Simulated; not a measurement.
Elements on the sites of an ideal zinc blende lattice, at a guessed lattice constant:

```xyz
20
Lattice="2.2228 2.2228 4.4456 -2.2228 -2.2228 4.4456 6.6684 -4.4456 2.2228" Properties=species:S:1:pos:R:3 pbc="T T T"
N     3.3342   -3.3342    7.7798
N     5.5570   -3.3342    5.5570
N     5.5570   -3.3342   10.0026
N    -1.1114   -1.1114    5.5570
N     1.1114   -1.1114    7.7798
N     3.3342   -1.1114    5.5570
N     1.1114   -3.3342    5.5570
N     3.3342   -3.3342    3.3342
N     1.1114    1.1114    5.5570
N     1.1114   -1.1114    3.3342
Al    4.4456   -2.2228    2.2228
Al    4.4456   -4.4456    4.4456
Al    4.4456    0.0000    4.4456
Al    0.0000    0.0000    4.4456
Al    2.2228    0.0000    6.6684
Ga    6.6684   -2.2228    4.4456
Ga    0.0000    0.0000    0.0000
Ga    2.2228    0.0000    2.2228
Ga    2.2228   -2.2228    4.4456
Ga    4.4456   -2.2228    6.6684
```

Cell and atoms were relaxed without symmetry on coarser meshes and computed once more. All numbers below come from DFT PBE, scalar-relativistic, plane waves, PAW.

Cutoff 420 eV; k points 5×5×3 on the computed 20-atom cell (Γ-centred); Gaussian smearing, width 0.02 eV; no spin polarisation.

The relaxation ran on 3×3×2 (shifted) k points with a smearing of 0.1 eV, from sites shaken by 0.02 Å.

What does the relaxation give?

A volume of 11.19 Å³/atom and a gap on the mesh of 2.68 eV. It lies 0.89 eV/atom below the elements' standard states (static lattices, no corrections for gases). The atoms leave their sites by 0.04 Å (root mean square) and 0.07 Å at most, and the cell stretches by up to 0.0 % at fixed volume.

```xyz
20
Lattice="2.2367 2.2367 4.4747 -2.2365 -2.2367 4.4746 6.7097 -4.4733 2.2374" Properties=species:S:1:pos:R:3 pbc="T T T"
N     3.2963   -3.3441    7.8212
N     5.6014   -3.4065    5.5876
N     5.6000   -3.2927   10.0609
N    -1.0793   -1.0828    5.5676
N     1.1841   -1.1132    7.8236
N     3.3574   -1.0461    5.5881
N     1.1326   -3.4171    5.5840
N     3.4305   -3.3559    3.3509
N     1.0971    1.0937    5.6081
N     1.0701   -1.1118    3.3501
Al    2.2479   -4.4710    6.7049
Al    4.4916   -4.4781    4.4673
Al    2.2424   -2.2288    8.9423
Al    0.0123    0.0088    4.4685
Al    2.2354    0.0150    6.7045
Ga    4.4715   -4.4578    8.9442
Ga   -2.2287   -2.2322    4.4684
Ga    0.0191   -2.2419    6.7069
Ga    2.2484   -2.2347    4.4681
Ga    4.4786   -2.2283    6.7054
```

The gap is read on a mesh, which can miss the band edges, so it can be too wide.

Cost: 2 runs of about 1.7 core-minutes in all (earlier runs that led there not counted), on Intel Xeon 6975P-C (Granite Rapids) (shared hosts).